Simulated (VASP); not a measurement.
# Mg2Sn in VASP 6.6.1, single-point calculation

INCAR

```
SIGMA = 0.02
PREC = Single
GGA = PE
ISMEAR = -1
LCHARG = .FALSE.
ISIF = 2
LWAVE = .FALSE.
ENCUT = 520
NSW = 0
IBRION = -1
LASPH = .TRUE.
NELM = 120
LREAL = Auto
EDIFF = 1E-7
NBANDS = 16
```

KPOINTS

```
KPOINTS created by Atomic Simulation Environment
0
Gamma
6 6 6
0 0 0
```

POSCAR

```
Sn Mg
 1.0000000000000000
    -0.0000000000000000    3.3799352820842841    3.3799352820842841
     3.3799352820842841    0.0000000000000000    3.3799352820842841
     3.3799352820842841    3.3799352820842841   -0.0000000000000000
 Sn  Mg
   1   2
Cartesian
  0.0000000000000000 -0.0000000000000000  0.0000000000000000
  1.6899676410421418  1.6899676410421418  1.6899676410421418
  5.0699029231264250  5.0699029231264250  5.0699029231264250
```

The recommended PBE PAW datasets give the neutral cell 18 valence electrons.

Command

```
mpirun -np 1 vasp_std
```

Task: Predict the outcome of this run.

Result: It converged. Results: gap between bands v and c on the k mesh -0.16 eV (bands overlap: a metal); least direct gap on the k mesh 1.42 eV; pressure 0.8 GPa. Band v is the last that the valence electrons fill when counted band by band, and c is the next.

OSZICAR

```
N       E                     dE             d eps       ncg     rms          rms(c)
DAV:   1     0.952752607993E+02    0.95275E+02   -0.83591E+03   512   0.119E+03
DAV:   2     0.127938231888E+00   -0.95147E+02   -0.92316E+02   536   0.293E+02
DAV:   3    -0.748753170857E+01   -0.76155E+01   -0.75695E+01   656   0.752E+01
DAV:   4    -0.769383320449E+01   -0.20630E+00   -0.20626E+00   656   0.132E+01
DAV:   5    -0.770160995293E+01   -0.77767E-02   -0.77764E-02   728   0.232E+00    0.326E+00
DAV:   6    -0.746229906817E+01    0.23931E+00   -0.21383E-01   624   0.191E+00    0.181E+00
DAV:   7    -0.740100117807E+01    0.61298E-01   -0.19296E-01   648   0.260E+00    0.472E-01
DAV:   8    -0.740249913800E+01   -0.14980E-02   -0.17824E-02   656   0.147E+00    0.203E-01
DAV:   9    -0.740276423345E+01   -0.26510E-03   -0.18308E-03   672   0.456E-01    0.513E-02
DAV:  10    -0.740272801730E+01    0.36216E-04   -0.17489E-04   584   0.779E-02    0.236E-02
DAV:  11    -0.740273946967E+01   -0.11452E-04   -0.12233E-04   576   0.881E-02    0.176E-02
DAV:  12    -0.740273931847E+01    0.15120E-06   -0.52869E-06   664   0.218E-02    0.148E-02
DAV:  13    -0.740273890725E+01    0.41121E-06   -0.35320E-06   632   0.191E-02    0.188E-03
DAV:  14    -0.740273902960E+01   -0.12235E-06   -0.24431E-07   584   0.364E-03    0.201E-03
DAV:  15    -0.740273902933E+01    0.27603E-09   -0.96615E-09   312   0.975E-04
   1 F= -.74027390E+01 E0= -.74026908E+01  d E =-.964634E-04
```

On sound settings PBE gives a gap of -0.16 eV on its mesh and a pressure of 0.9 GPa for the intended cell.

The VASP run behind this (3 atoms in its input) took 28 s on one MPI rank of Intel Xeon Platinum 8488C. The host was shared, so the time is rough.
